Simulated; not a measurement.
Structure relaxation of CsBiSb

Computed with DFT PBE, scalar-relativistic, plane waves, PAW. Cutoff 420 eV, Γ-centred k mesh, Gaussian smearing, no spin polarisation in the final step.

The start puts CsBiSb on the sites of a reported YClO cell (P4/nmm, No. 129), with Cs in place of Y, Bi in place of Cl, Sb in place of O, at a guessed volume.

```
CELL_PARAMETERS angstrom
4.81365 0.00000 0.00000
0.00000 4.81365 0.00000
0.00000 0.00000 8.13622
ATOMIC_POSITIONS crystal
Cs 0.00000 0.50000 0.18000
Cs 0.50000 0.00000 0.82000
Sb 0.00000 0.00000 0.00000
Sb 0.50000 0.50000 0.00000
Bi 0.00000 0.50000 0.64000
Bi 0.50000 0.00000 0.36000
```

Steps on the 4×4×2 mesh (6 atoms). 12 of 18 steps are shown, and the free energy counts from the last. Trial steps that were taken back and renewals of the plane-wave basis can be among the rows.

| step | ΔF (meV/atom) | V (Å³/atom) | P (GPa) | largest force component (eV/Å) |
| --- | --- | --- | --- | --- |
| 1 | 1767.5 | 31.42 | 17.92 | 6.558 |
| 3 | 976.0 | 35.06 | 5.68 | 2.154 |
| 4 | 809.1 | 37.00 | 2.88 | 0.878 |
| 6 | 580.1 | 39.56 | 1.16 | 1.373 |
| 7 | 467.9 | 40.19 | 0.94 | 1.231 |
| 9 | 271.0 | 41.53 | 1.16 | 1.319 |
| 10 | 164.8 | 42.31 | 1.29 | 1.153 |
| 12 | 38.7 | 44.68 | 0.75 | 0.105 |
| 13 | 40.5 | 46.49 | -1.02 | 0.186 |
| 15 | 11.1 | 45.31 | 1.11 | 0.020 |
| 16 | 2.9 | 46.49 | 0.46 | 0.021 |
| 18 | 0.0 | 47.93 | -0.06 | 0.015 |

Steps on the 6×6×6 mesh (6 atoms). 5 of 5 steps are shown, and the free energy counts from the last.

| step | ΔF (meV/atom) | V (Å³/atom) | P (GPa) | largest force component (eV/Å) |
| --- | --- | --- | --- | --- |
| 1 | 2.2 | 47.93 | -0.13 | 0.131 |
| 2 | 0.8 | 47.78 | 0.01 | 0.069 |
| 3 | 0.4 | 47.66 | -0.02 | 0.036 |
| 4 | -0.1 | 47.10 | -0.01 | 0.009 |
| 5 | 0.0 | 47.10 | -0.01 | 0.009 |

A final relaxation ran on a 6×6×6 mesh. The relaxed crystal, P4/nmm (No. 129):

Space group P4/nmm:1 (No. 129). a = 5.882 Å, b = 5.882 Å, c = 8.169 Å, α = 90.00°, β = 90.00°, γ = 90.00°
```json
{"atom": "Cs", "site": "2c", "symmetry": "4mm", "x": "0.0000", "y": "0.5000", "z": "0.3310"}
{"atom": "Sb", "site": "2a", "symmetry": "-4m2", "x": "0.0000", "y": "0.0000", "z": "0.0000"}
{"atom": "Bi", "site": "2c", "symmetry": "4mm", "x": "0.0000", "y": "0.5000", "z": "0.8546"}
```

```
Volume per atom          : 47.10 Å³
Density                  : 5.45 g/cm³
Energy over the elements : -0.27 eV/atom
Gap on the 6×6×6 mesh    : 0 eV (a metal)
```

The zero of energy is the elements' standard structures at the same level; no fitted shifts are applied.

The final run used a 6×6×6 mesh on its 6-atom cell and 0.10 eV smearing. For metals, differences of a few meV/atom aren't resolved. Spin–orbit coupling is left out.

Symmetry constrained the relaxation, so the result can be a saddle point.

Cost: 3 runs of about 6.4 core-minutes in all, on Arm Neoverse V1 (shared hosts).